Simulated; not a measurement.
Trial structure of RbAlRu, not yet relaxed:

```cif
data_structure
_symmetry_space_group_name_H-M 'P6_3/mmc'
_symmetry_Int_Tables_number 194
_cell_length_a 4.3910
_cell_length_b 4.3910
_cell_length_c 8.0755
_cell_angle_alpha 90.000
_cell_angle_beta 90.000
_cell_angle_gamma 120.000
_cell_volume 134.84
loop_
_atom_site_label
_atom_site_type_symbol
_atom_site_symmetry_multiplicity
_atom_site_Wyckoff_symbol
_atom_site_fract_x
_atom_site_fract_y
_atom_site_fract_z
_atom_site_occupancy
Rb1 Rb 2 a 0.00000 0.00000 0.00000 1
Al1 Al 2 d 0.66667 0.33333 0.25000 1
Ru1 Ru 2 c 0.66667 0.33333 0.75000 1
```

These are results of DFT PBE, scalar-relativistic, plane waves, PAW, not measurements. Settings: cutoff 420 eV, Γ-centred mesh 6×6×2 on the computed 6-atom cell, Gaussian smearing of 0.10 eV; no spin polarisation.

Energies over the elements count from the elements' standard structures at the same level, with no fitted energy shifts.

Q: How far from equilibrium is it?

A: The pressure is 5.7 GPa (the mean over three directions, positive in compression), the largest force is 0.00 eV/Å (symmetry fixes the atoms), and the energy is +1.01 eV/atom against the elements. The shortest distance is 2.54 Å.

Q: How much does it gain on relaxing, and where does it end?

A: Relaxing gains about 0.34 eV/atom (the start's value is from the coarse mesh, so the gain is rough) in 17 ionic steps and ends at +0.67 eV/atom on the finer mesh. The symmetry stays P6_3/mmc (No. 194). The volume per atom grows by 31.3 %, from 22.5 to 29.5 Å³. The shortest distance goes from 2.54 Å (Al–Ru) to 2.41 Å (Al–Ru). The ratio c/a of the conventional cell changes by a factor of 1.53. Conventional cell: a = 4.170 Å, c = 11.756 Å. Rb has 6 Al at 3.80 Å, 6 Ru at 3.80 Å and 6 Rb at 4.17 Å; Al is surrounded by 3 Ru at 2.41 Å and 6 Rb at 3.80 Å; Ru is surrounded by 3 Al at 2.41 Å and 6 Rb at 3.80 Å.

The last run used a 12×12×4 mesh (in the run's order of axes) for its 6-atom cell and Gaussian smearing of 0.10 eV. The cell is a metal run without spin, though a test with spin on the coarse mesh kept 0.4 μB a cell, so a magnetic state probably lies lower. The relaxation can't lower the symmetry of the start. A structure relaxed within its symmetry needn't be a true minimum.

Wall time of the runs with 6 atoms in the input, where recorded: PBE single point (2 runs), 2.2 to 10 s each; PBE cell relaxation (2 runs), 32 to 37 s each. They ran on one thread of Intel Xeon Platinum 8581C (Emerald Rapids). Launch command: `dft run input.yaml --threads 1 --pin off --max-ram 2560MiB --backend cpu --events-out ev --progress --plain --runs-dir out`. Each time covers all that its run computed. The hosts were shared, and the program was a development build.
